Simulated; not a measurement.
A band-structure calculation of B₄SbN₃ as one 8-atom ordering (Amm2) on the zincblende lattice (no longer in that coordination) with the program, at the level PBE. Cell and atoms come from a relaxation with r2SCAN.

Input file:
```yaml
crystal:
  lattice:
    - [2.638887359, 0.0, 0.0]
    - [0.0, 3.7895784354, 4.402556866]
    - [0.0, -3.7895784354, 4.402556866]
  atoms:
    - { symbol: "N", position: [0.0, -0.0775567874, -0.0775567874] }
    - { symbol: "N", position: [0.5, 0.0516481304, 0.3959506474] }
    - { symbol: "N", position: [0.5, 0.3959506474, 0.0516481304] }
    - { symbol: Sb, position: [0.0, 0.5438941634, 0.5438941634] }
    - { symbol: B, position: [0.5, 0.9138818903, 0.9138818903] }
    - { symbol: B, position: [0.0, 0.9414837059, 0.4208609334] }
    - { symbol: B, position: [0.0, 0.4208609334, 0.9414837059] }
    - { symbol: B, position: [0.5, 0.3098373167, 0.3098373167] }
kpoints:
  mp_grid: { grid: [10, 4, 4] }
  band_path:
    path:
      - [[0.0, 0.0, 0.0], [5.839564215306e-35, 0.5, 0.5], [3.496060696822e-35, 0.5647697721834, 0.4352302278166]]
      - [[-1.574752443702e-34, 0.4352302278166, -0.4352302278166], [0.0, 0.0, 0.0], [0.5, -2.121709983666e-34, 5.361165924991e-34], [0.5, 0.4352302278166, -0.4352302278166]]
      - [[0.5, 0.5647697721834, 0.4352302278166], [0.5, 0.5, 0.5], [5.839564215306e-35, 0.5, 0.5]]
      - [[0.0, 0.0, 0.0], [-6.125731870097e-35, 0.5, -1.081468010596e-17], [0.5, 0.5, -1.081468010596e-17], [0.5, -2.121709983666e-34, 5.361165924991e-34], [0.5, 0.5, 0.5]]
    npoints: 10
hamiltonian:
  xc: pbe
scf:
  occupations: { method: fermi_dirac, width: 0.02 }
  n_extra_bands: 6
output:
  forces: true
  stress: true
  eigenvalues: true
  write_density: true
  write_potential: true
  elf: true
  volumetric_format: npy
```

Command: `dft run input.yaml --threads 4 --pin off --max-ram 6451MiB --backend cpu --events-out ev --progress --plain --runs-dir out`.

**Question.** It took 6.9 s on 4 threads of Arm Neoverse V1 (shared host). What peak of host memory did it reach?

**Answer.** About 0.46 GiB.

The output, standing remarks left out:
```
scf.n_extra_bands = 6 over 21 filled bands (N_el = 42.0): the run solves 27 bands
Pseudopotential: N, paw, valence charge 5, recommended cutoff 420 eV (normal)
Pseudopotential: Sb, paw, valence charge 15, recommended cutoff 420 eV (normal)
Pseudopotential: B, paw, valence charge 3, recommended cutoff 420 eV (normal)
Functional definition: PBE
  parameter kappa = 0.804
  parameter beta = 0.06672455060314922
  exchange = pbe_x(kappa = kappa, mu = beta*pi^2/3)
  correlation = pbe_c(beta = beta)
Crystal: 8 atoms, lattice volume = 88.054 Å³
Basis set: ecut = 420 eV, 1755 PW (Γ)
Symmetry: 4 space group operations
Space group: Amm2 (ITA 38)
k-points: 42 of 160 (time reversal used)
preconditioner: auto → Kerker (q_TF=auto, 2.412 Å⁻¹)  [metal: Δε(μ)=0.038 eV  σ=0.020 eV  ℏωp=22.4 eV]
NSCF: frozen V_eff on 114 k-points
Free energy (F): -8260.789406 eV
Internal energy: -8260.788237 eV  (E = F + TS)
E sigma→0 (E₀):  -8260.788821 eV
Entropy (-TS):   -0.001169 eV (-0.146 meV/atom)
Fermi energy:    9.882282 eV
--- Forces (eV/Å), atoms counted from 1 ---
  atom   1  N       0.00000      0.00000      0.01763
  atom   2  N       0.00000    -0.01049      0.12418
  atom   3  N       0.00000      0.01049      0.12418
  atom   4  Sb      0.00000      0.00000    -0.18574
  atom   5  B       0.00000      0.00000    -0.08045
  atom   6  B       0.00000    -0.05148    -0.08540
  atom   7  B       0.00000      0.05148    -0.08540
  atom   8  B       0.00000      0.00000      0.17104
--- Stress (GPa, compression-positive) ---
        6.040040       0.000000       0.000000
        0.000000       2.135590       0.000000
        0.000000       0.000000       0.315178
  P = ⅓ Tr σ = 2.8303 GPa (28.303 kbar)
```

Levels along the path, in eV from the valence top (v1 is the last filled band, c1 the first empty one):
```csv
point,distance (1/Å),v3,v2,v1,c1,c2,c3
Γ,0.00,-5.11,-5.04,-0.57,1.03,1.08,2.14
·,0.36,-6.30,-5.54,-0.36,0.97,1.34,2.65
Y,0.71,-6.39,-6.08,-0.37,1.20,1.38,2.47
·,0.77,-6.47,-5.97,-0.35,1.05,1.48,2.47
C₀,0.82,-6.55,-5.77,-0.29,0.80,1.57,2.48
Σ₀,0.82,-6.55,-5.77,-0.29,0.80,1.57,2.48
·,1.11,-6.36,-4.90,-0.33,0.61,1.12,2.67
·,1.47,-5.22,-4.99,-0.51,0.70,1.42,2.13
Γ,1.54,-5.11,-5.04,-0.57,1.03,1.08,2.14
·,2.02,-4.97,-4.74,-0.79,-0.38,0.96,1.59
·,2.61,-5.20,-4.91,-4.51,-1.41,-0.35,-0.29
Z,2.73,-5.06,-4.90,-4.83,-1.52,-0.25,-0.18
·,3.02,-5.07,-4.71,-4.43,-1.48,-0.67,-0.51
·,3.38,-4.57,-4.54,-3.86,-1.62,-1.57,-0.84
A₀,3.45,-4.53,-4.42,-3.92,-1.65,-1.65,-0.84
E₀,3.45,-4.53,-4.42,-3.92,-1.65,-1.65,-0.84
·,3.49,-4.53,-4.35,-3.96,-1.68,-1.66,-0.83
·,3.54,-4.52,-4.26,-4.02,-1.70,-1.67,-0.82
T,3.56,-4.52,-4.25,-4.03,-1.70,-1.67,-0.82
·,3.92,-5.20,-4.90,-4.51,-1.15,-0.04,0.24
·,4.51,-6.22,-5.94,-0.33,0.40,1.17,2.12
Y,4.75,-6.39,-6.08,-0.37,1.20,1.38,2.47
Γ,4.75,-5.11,-5.04,-0.57,1.03,1.08,2.14
·,4.86,-5.30,-5.01,-0.47,0.65,1.43,2.23
·,5.14,-6.02,-5.02,-0.11,0.45,1.28,2.72
S,5.30,-6.10,-5.02,-0.07,0.70,0.88,2.69
·,5.54,-5.96,-4.95,-0.07,0.61,0.84,1.53
·,6.13,-5.08,-4.71,-4.40,-0.58,-0.10,0.20
R,6.49,-4.63,-4.59,-4.09,-1.18,-1.08,-0.48
·,6.60,-4.74,-4.61,-4.15,-1.22,-1.00,-0.53
·,6.87,-5.07,-4.79,-4.71,-1.46,-0.33,-0.33
Z,7.04,-5.06,-4.90,-4.83,-1.52,-0.25,-0.18
·,7.18,-4.92,-4.84,-4.80,-1.43,-0.33,-0.31
·,7.54,-4.59,-4.39,-4.12,-1.42,-1.34,-0.70
T,7.75,-4.52,-4.25,-4.03,-1.70,-1.67,-0.82
```

Planar averages along the third cell vector, from rho_z.tsv and v_z.tsv (valence density with its augmentation; electrostatic potential energy of an electron, of which only differences have a meaning):
```tsv
z (Å)	ρ (e/Å³)	v_es (eV)
0.00	0.636	-0.47
0.44	0.430	5.42
0.73	0.273	8.46
1.16	0.168	9.56
1.45	0.207	6.63
1.89	0.447	0.25
2.32	0.680	-4.69
2.61	0.737	-3.86
3.05	1.082	1.26
3.34	0.905	3.02
3.78	0.273	5.77
4.21	0.150	9.21
4.50	0.182	9.36
4.94	0.403	2.92
5.23	0.579	-3.05
5.66	0.661	-2.65
```

PBE gives no gap: the lowest nominally empty band dips 1.73 eV below the top of the last filled one (its bottom at T–Y (0.10 of the way from T), the top at Σ₀–Γ (0.20 of the way from Σ₀)), so the cell is a metal or semimetal at this level. Edges are sought over the mesh and the listed points. The mean pressure at these positions is +2.83 GPa, compression counted positive. The largest force is 0.19 eV/Å.

Values at 0 K without nuclear motion; spin polarisation is off, and the phase may be a hypothetical one.

No spin-orbit coupling is included; it can move band edges with weight on the heavy atoms by tenths of an eV.

Where bands overlap, v1 and c1 are numbered by the electron count and aren't everywhere filled or empty.
